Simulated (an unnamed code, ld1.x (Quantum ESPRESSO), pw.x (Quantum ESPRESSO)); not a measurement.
**From atom to crystal: PAW potential for carbon**

ld1.x (Quantum ESPRESSO) 7.5 input, shortened:

```
&input
   title='C', zed=6., rel=1, dft='PW', iswitch=3,
   config='[He] 2s2 2p1 3d-2'
 /
 &inputp
   pseudotype=3, lpaw=.true., tm=.true., lloc=-1, rcloc=2.15,
   nlcc=.true., new_core_ps=.true., rcore=0.65,
   which_augfun='PSQ', rmatch_augfun_nc=.true.
 /
6
2S  1  0   2.00   0.00  0.85  1.05  0.0
2S  1  0   0.00  -0.05  0.85  1.05  0.0
2P  2  1   1.00   0.00  2.35  2.80  0.0
2P  2  1   0.00   1.35  2.35  2.80  0.0
3D  3  2  -2.00   0.05  1.95  2.50  0.0
3D  3  2  -2.00   2.05  1.95  2.50  0.0
 &test
   configts(1)='2s2 2p1'
 /
```

Crystal test: bcc C in pw.x 7.5, no spin, 18³ k-points, Fermi–Dirac smearing 0.01 Ry, cutoffs 45/520 Ry. The reference is all-electron LAPW (unnamed code) with the same functional, mesh and smearing; V0 and B0 come from Birch–Murnaghan fits to the pressures at five volumes. Errors are pseudo minus all-electron; Δ is the rms difference of the E(V) curves that follow from these fits, minima aligned, over ±6 % about the mean V0. Mesh and smearing are coarse, so the numbers serve the comparison and aren't converged zero-temperature values; the lattice is a test structure that the element need not adopt.

```csv
V (Å³/atom),P all-electron (GPa),P pseudo (GPa)
5.884,18.18,-0.03
6.039,10.98,-7.16
6.194,4.60,-13.36
6.349,-1.05,-18.74
6.504,-6.05,-23.40
```

All-electron: a0 = 2.329 Å (V0 = 6.32 Å³/atom), B0 = 221.9 GPa.

Pseudopotential: mean pressure error (GPa): -17.87. The pressure does not cross zero within the volumes sampled, so no fit is given. The largest radius (2.80 bohr) exceeds half the bond length (1.89 bohr), so the spheres overlap, which is one possible source of error among others. This is a poor potential for the solid. The atomic tests give no hint of an error of this size, and its cause was not traced.

Task: At the middle volume, how do free energy and pressure move when the wave cutoff is lowered (ecutrho held at 520 Ry)?

Result:

```csv
cutoff (Ry),shift of F (meV/atom),shift of P (GPa)
20,+182.5,-11.75
27,+41.3,-4.91
36,+2.2,-0.59
```

The run at the middle volume (195 k-points, 7 iterations) took about 8 s on one core of a shared host (Intel(R) Xeon(R) Platinum 8488C, 96 threads, 744 GiB, load 50).
